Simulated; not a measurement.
Structure optimisation: palladium, simple cubic

Level of theory: DFT, RPBE, plane waves (420 eV) with PAW, scalar-relativistic. (PAW data from PBE, frozen cores regenerated.)

k-point mesh 12×12×12, Fermi-Dirac smearing 0.05 eV, starting moments 0.50 μB. Cell and atoms relax.

Starting structure:

```yaml
crystal:
  lattice:
    - [2.5140960172, 0.0, 0.0]
    - [0.0, 2.5140960172, 0.0]
    - [0.0, 0.0, 2.5140960172]
  atoms:
    - { symbol: Pd, position: [0.0, 0.0, 0.0], spin: 0.5 }
hamiltonian:
  xc: rpbe
  pseudopotentials:
    kind: paw
    paw:
      Pd: "pseudopotentials/Pd.paw"
basis:
  ecutwfc: 420
  fft_grid_basis: typed
kpoints:
  mp_grid: { grid: [12, 12, 12], shift: [0, 0, 0] }
magnetization:
  spin_polarized: true
scf:
  occupations: { method: fermi_dirac, width: 0.05 }
relax:
  max_steps: 60
  f_tol: 0.01
  cell: {}
output:
  write_density: true
  write_potential: true
  elf: true
  volumetric_format: npy
```

**Question.** What cell does the relaxation end in?

**Answer.** Pm-3m with a = 2.643 Å; 18.47 Å³ per atom against 15.89 at the start (16.2 %).

**Question.** How much energy does the relaxation gain?

**Answer.** 164.7 meV per atom.

Path of the relaxation (the plane waves are chosen anew near the end, which can shift the energy a little):

| step | E − E(final) (meV/atom) | V (Å³/atom) | P (GPa) | max force (eV/Å) |
| --- | --- | --- | --- | --- |
| 0 | 164.69 | 15.891 | 23.87 | 0.000 |
| 1 | 1.31 | 18.330 | 0.86 | 0.000 |
| 2 | 1.01 | 18.435 | 0.22 | 0.000 |
| 3 | 1.00 | 18.473 | 0.00 | 0.000 |
| 4 | 0.00 | 18.473 | 0.04 | 0.000 |

**Question.** Which magnetic state does it end in?

**Answer.** non-magnetic.

Cost: the RPBE relaxation behind this took 7.7 s of wall time on 2 threads of Intel Xeon 6975P-C (Granite Rapids). The command was `dft run input.yaml --threads 2 --pin off --max-ram 5120MiB --backend cpu --events-out ev --progress --plain --runs-dir out`. The host was shared, and the program was a development build.
